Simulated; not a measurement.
Theory: DFT PBE, scalar-relativistic, plane waves, PAW. All cells share a 420 eV cutoff and Γ-centred k meshes spaced about 0.3 Å⁻¹ or finer (0.25 for metals, 2π included). No spin polarisation.

These are static total energies at zero pressure.

Two relaxed structures of RbIn3Cl4:

A.

```yaml
crystal:
  lattice:
    - [6.51818, 0.00000, 0.00000]
    - [0.00000, 6.51818, 0.00000]
    - [0.00000, 0.00000, 6.51818]
  atoms:
    - { symbol: Rb, position: [0.00000, 0.00000, 0.00000] }
    - { symbol: In, position: [0.00000, 0.50000, 0.50000] }
    - { symbol: In, position: [0.50000, 0.00000, 0.50000] }
    - { symbol: In, position: [0.50000, 0.50000, 0.00000] }
    - { symbol: Cl, position: [0.50000, 0.00000, 0.00000] }
    - { symbol: Cl, position: [0.00000, 0.50000, 0.00000] }
    - { symbol: Cl, position: [0.00000, 0.00000, 0.50000] }
    - { symbol: Cl, position: [0.50000, 0.50000, 0.50000] }
```

B.

```yaml
crystal:
  lattice:
    - [7.78885, 0.00000, 0.00000]
    - [0.00000, 4.50695, 0.00000]
    - [-0.02213, 0.00000, 7.91279]
  atoms:
    - { symbol: Rb, position: [0.00000, 0.00000, 0.50000] }
    - { symbol: In, position: [0.50000, 0.50000, 0.50000] }
    - { symbol: In, position: [0.00000, 0.00000, 0.00000] }
    - { symbol: In, position: [0.50000, 0.50000, 0.00000] }
    - { symbol: Cl, position: [0.83034, 0.50000, 0.75564] }
    - { symbol: Cl, position: [0.33829, 0.00000, 0.74948] }
    - { symbol: Cl, position: [0.66171, 0.00000, 0.25052] }
    - { symbol: Cl, position: [0.16966, 0.50000, 0.24436] }
```

Question: Which form is favoured at zero pressure, and by what margin per atom?

Answer: A is lower, by 22 meV/atom. A has space group Pm-3m (No. 221), 34.6 Å³/atom and a gap of 1.66 eV on its mesh; B has space group P2/m (No. 10), 34.7 Å³/atom and a gap of 1.97 eV. Counting Cl atoms around In and Rb (those within 1.25 times the shortest such distance or 1.15 times the sum of covalent radii; the shortest distance is added where it is long for a bond; a slash parts the counts of unlike sites), A has Rb 6, In 6 from 3.3 Å and B has Rb 6, In 6 from 3.2 Å/6 from 3.3 Å. In A, Rb has 6 Cl at 3.26 Å; In is surrounded by 6 Cl at 3.26 Å; Cl on a site of symmetry 4/mmm has 2 Rb at 3.26 Å and 4 In at 3.26 Å; 1 more site not described. In B, Rb has 6 Cl at 3.29–3.31 Å and 2 In at 3.96 Å; In on its first site is surrounded by 6 Cl at 3.25–3.27 Å; Cl on its first site is surrounded by 4 In at 3.22–3.27 Å and 2 Rb at 3.31 Å; 3 more sites not described. Both come from trial cells of a structure search.

Kohn–Sham gaps at this level usually fall short of measured ones. With atoms moved at random, A and B went lower on a coarse mesh, which no converged run confirmed.

Time and hardware: of two of the runs behind this (PBE cell relaxation; inputs of 8 atoms), the shorter took 36 s of wall time and the longer 2.7 min, on one thread of Arm Neoverse V1. Launch command: `dft run input.yaml --threads 1 --pin off --max-ram 2560MiB --backend cpu --events-out ev --progress --plain --runs-dir out`. The hosts were shared, so the times are rough. The program was a development build.
